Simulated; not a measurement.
An input:

```yaml
crystal:
  lattice:
    - [9.7985035931, 0.0, 0.0]
    - [0.0, 9.7985035931, 0.0]
    - [0.0, 0.0, 9.7985035931]
  atoms:
    - { symbol: Cs, position: [0.0, 1.0, 1.0] }
    - { symbol: Cs, position: [0.5, 0.5, 0.5] }
    - { symbol: Cs, position: [0.25, 1.0, 0.5] }
    - { symbol: Cs, position: [0.75, 0.0, 0.5] }
    - { symbol: Cs, position: [0.5, 0.25, 1.0] }
    - { symbol: Cs, position: [0.5, 0.75, 1.0] }
    - { symbol: Cs, position: [1.0, 0.5, 0.25] }
    - { symbol: Cs, position: [1.0, 0.5, 0.75] }
hamiltonian:
  xc: pbe
  pseudopotentials:
    kind: paw
    paw:
      Cs: "pseudopotentials/Cs.paw"
basis:
  ecutwfc: 420
  fft_grid_basis: typed
kpoints:
  mp_grid: { grid: [4, 4, 4], shift: [0, 0, 0] }
magnetization:
  spin_polarized: false
scf:
  occupations: { method: fermi_dirac, width: 0.1 }
```

Terminal output

```
Engine: dft, x86_64-unknown-linux-gnu
Pseudopotentials: kind: paw
Pseudopotential: Cs, paw, valence charge 9, recommended cutoff 420 eV (normal) 
Functional definition: PBE
  parameter kappa = 0.804
  parameter beta = 0.06672455060314922
  exchange = pbe_x(kappa = kappa, mu = beta*pi^2/3)
  correlation = pbe_c(beta = beta)
Crystal: 8 atoms, lattice volume = 940.761 Å³
Basis set: ecut = 420 eV, 18349 PW (Γ)
Bands: 44, of which v1, the nominal top of the filled ones, is band 36 counted from 1 (35 counted from 0)
Symmetry: 48 space group operations
Space group: Pm-3n (ITA 223), of the structure as read, at distance tolerance 9.8e-5 Å
k-points: 10 of 64
Non-local potential: Cs, projectors of the file, l = 0: 3, l = 1: 2, l = 2: 2, l = 3: 2
PAW form: soft (Blöchl's): semilocal exchange-correlation on the pseudo side does not see the compensation charge
PAW one-centre angular grid: Cs, 194 points (default); XC on 64 Gauss nodes
Initial density: superposition of atomic densities (neutral atoms: chi_scale 0, normalization atom), corrected by the library's trained network
Initial wavefunctions: pseudopotential atomic-orbital guess
Functional: x = pbe(κ = 0.804, μ = 0.2195149727645171), c = pbe(β = 0.06672455060314922)
SCF iter   1: F=—  HF=-45366.202896 eV  |F-HF|=—  |Δ(HF+E_count)|=         —  Δρ=3.25e-4  dr2=2.00e-3  ethr=1.77e-3  ⟨swp⟩=12.3  Hψ=2136  notcnv=0  defer=1
SCF iter   2: F=—  HF=-45366.206531 eV  |F-HF|=—  |Δ(HF+E_count)|=   3.64e-3  Δρ=2.40e-4  dr2=1.89e-3  ethr=2.78e-6  ⟨swp⟩=4.4  Hψ=1116  notcnv=0
SCF iter   3: F=—  HF=-45366.206911 eV  |F-HF|=—  |Δ(HF+E_count)|=   3.80e-4  Δρ=1.24e-4  dr2=7.05e-4  ethr=2.63e-6  ⟨swp⟩=2.0  Hψ=462  notcnv=0
SCF iter   4: F=—  HF=-45366.206998 eV  |F-HF|=—  |Δ(HF+E_count)|=   8.68e-5  Δρ=6.47e-5  dr2=2.00e-4  ethr=9.79e-7  ⟨swp⟩=1.2  Hψ=443  notcnv=0
SCF iter   5: F=—  HF=-45366.207009 eV  |F-HF|=—  |Δ(HF+E_count)|=   1.04e-5  Δρ=3.01e-5  dr2=3.49e-5  ethr=2.77e-7  ⟨swp⟩=2.2  Hψ=656  notcnv=0
SCF iter   6: F=—  HF=-45366.207190 eV  |F-HF|=—  |Δ(HF+E_count)|=   1.82e-4  Δρ=1.28e-5  dr2=6.88e-6  ethr=4.85e-8  ⟨swp⟩=2.5  Hψ=709  notcnv=0
SCF iter   7: F=—  HF=-45366.207190 eV  |F-HF|=—  |Δ(HF+E_count)|=   1.03e-8  Δρ=3.88e-6  dr2=7.73e-7  ethr=9.55e-9  ⟨swp⟩=2.4  Hψ=536  notcnv=0
SCF iter   8: F=—  HF=-45366.207190 eV  |F-HF|=—  |Δ(HF+E_count)|=   1.19e-7  Δρ=1.63e-6  dr2=1.31e-7  ethr=1.07e-9  ⟨swp⟩=2.6  Hψ=546  notcnv=0
SCF iter   9: F=-45366.207190 eV  HF=-45366.207190 eV  |F-HF|=3.57e-10  |Δ(HF+E_count)|=   2.04e-8  Δρ=5.17e-7  dr2=6.52e-9  ethr=1.39e-10  ⟨swp⟩=2.9  Hψ=869  notcnv=0
SCF 1 converged in 9 iterations: F = -45366.207190 eV  dr2 = 6.52e-9
SCF converged after 9 iterations
Free energy (F): -45366.207190 eV
Harris-Foulkes:  -45366.207190 eV  (|F-HF|=3.57e-10)
Internal energy: -45365.894432 eV  (E = F + TS)
E sigma→0 (E₀):  -45366.050811 eV
Entropy (-TS):   -0.312758 eV (-39.095 meV/atom)
Fermi energy:    2.131689 eV
--- Per-component energies (eV) ---
  E_band       = -744.995575
  E_kinetic    = 1125.805394
  E_local      = -3194.797510  (includes V_loc(G=0)·N_el)
  E_nonlocal   = 241.753214
  E_hartree    = 1122.413418
  E_xc         = -1382.772894
  E_vxc        = -996.019892  (∫ρ·V_xc dr)
  E_paw        = -40534.070837  (= ΣΔE_a)
  E_vpaw       = -166.562263  (= ΣTr[D̂ρ^β])
  E_aug_tail   = -0.000011  (compensation charges beyond the density's cutoff)
  E_ewald      = -2744.225206
  E_smearing   = -0.312758  (= −TS)
  E_closure    = -0.000000  (closes the sum)
  Σ components = -45366.207190   (vs F -45366.207190, Δ=0.00e0)
```

Run time: the run behind this (8 atoms in its input) took 34 s on 2 threads (processor not recorded). The program was a development build.
